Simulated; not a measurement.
La3ScN4 as one 8-atom ordering (P3m1) on the wurtzite lattice, relaxed with r2SCAN. It is trigonal, P3m1 (No. 156); a = 4.002 Å, c = 11.579 Å in the conventional setting, 20.08 Å³ an atom. Sc is surrounded by 4 N at 2.00–2.33 Å; La is surrounded by 4 N at 2.39–2.51 Å; La is surrounded by 4 N at 2.38–2.54 Å; La is surrounded by 4 N at 2.39–2.49 Å; N is surrounded by 1 Sc at 2.00 Å and 3 La at 2.38 Å; N is surrounded by 4 La at 2.39–2.51 Å; N is surrounded by 4 La at 2.39–2.54 Å; N is surrounded by 3 Sc at 2.33 Å and 1 La at 2.49 Å.

```
Sc La N
1.0
     4.00208    0.00000    0.00000
    -2.00104    3.46591    0.00000
     0.00000    0.00000   11.57902
Sc La N
1 3 4
Direct
  0.33333 0.66667 0.99690
  0.33333 0.66667 0.49061
  0.66667 0.33333 0.21766
  0.66667 0.33333 0.75829
  0.33333 0.66667 0.16998
  0.33333 0.66667 0.70697
  0.66667 0.33333 0.43666
  0.66667 0.33333 0.97293
```

4 runs of a plane-wave code on this cell differ in the functional (and in the settings that go with it). Levels are in eV from each run's valence top; v1 is the last filled band, c1 the first empty one.

Run A, mean stress -0.9 GPa (compression positive):
```
point     v5     v3     v1    c1    c2    c3
    Γ  -1.95  -1.70  -0.67  2.39  3.83  4.01
    M  -0.89  -0.69  -0.27  2.88  3.74  3.94
    K  -1.20  -0.66  -0.13  2.77  3.35  3.40
    A  -1.89  -1.75  -1.21  2.83  3.18  4.31
```

Run B, mean stress 0.0 GPa (compression positive):
```
point     v5     v3     v1    c1    c2    c3
    Γ  -1.89  -1.65  -0.63  1.69  2.85  3.05
    M  -0.89  -0.72  -0.29  2.18  2.85  3.03
    K  -1.18  -0.68  -0.12  2.03  2.58  2.64
    A  -1.82  -1.71  -1.15  2.08  2.37  3.29
```

Run C, mean stress -0.8 GPa (compression positive):
```
point     v5     v3     v1    c1    c2    c3
    Γ  -1.96  -1.71  -0.67  3.08  4.55  4.73
    M  -0.89  -0.67  -0.27  3.60  4.48  4.67
    K  -1.19  -0.65  -0.13  3.48  4.07  4.12
    A  -1.90  -1.76  -1.22  3.53  3.89  5.07
```

Run D, mean stress +0.6 GPa (compression positive):
```
point     v5     v3     v1    c1    c2    c3
    Γ  -1.81  -1.57  -0.61  1.35  2.50  2.69
    M  -0.86  -0.70  -0.27  1.90  2.52  2.70
    K  -1.14  -0.66  -0.12  1.77  2.29  2.38
    A  -1.74  -1.63  -1.13  1.75  2.03  2.92
```

Question: Match the runs to PBE, r2SCAN, HSE06, PBE0.

Answer: A is HSE06, B is r2SCAN, C is PBE0, D is PBE. In order of the gap: PBE 1.35, r2SCAN 1.69, HSE06 2.39, PBE0 3.08 eV. The stress vanishes for r2SCAN, which relaxed the cell.

The cell comes from a prototype generator: it can be a known phase or a hypothetical one. Spin polarisation is off.

The runs are scalar-relativistic, without spin-orbit coupling.

The program warns that its thresholds are loose for a hybrid's stress.

The meshes of the hybrids are coarse, so their gaps aren't converged to the digits shown.

Wall time of the runs with 8 atoms in the input: PBE band structure, 6.3 s; r2SCAN single point, 7.1 s; r2SCAN relaxation, 20 s; PBE relaxation, 34 s; PBE0 single point, 95 s; HSE06 single point, 96 s. They ran on 4 threads of Arm Neoverse V2 or Intel Xeon 6975P-C (Granite Rapids). Launch command: `dft run input.yaml --threads 4 --pin off --max-ram 6451MiB --backend cpu --events-out ev --progress --plain --runs-dir out`. The times give a sense of scale, and aren't a controlled comparison. The hosts were shared, and the program was a development build.
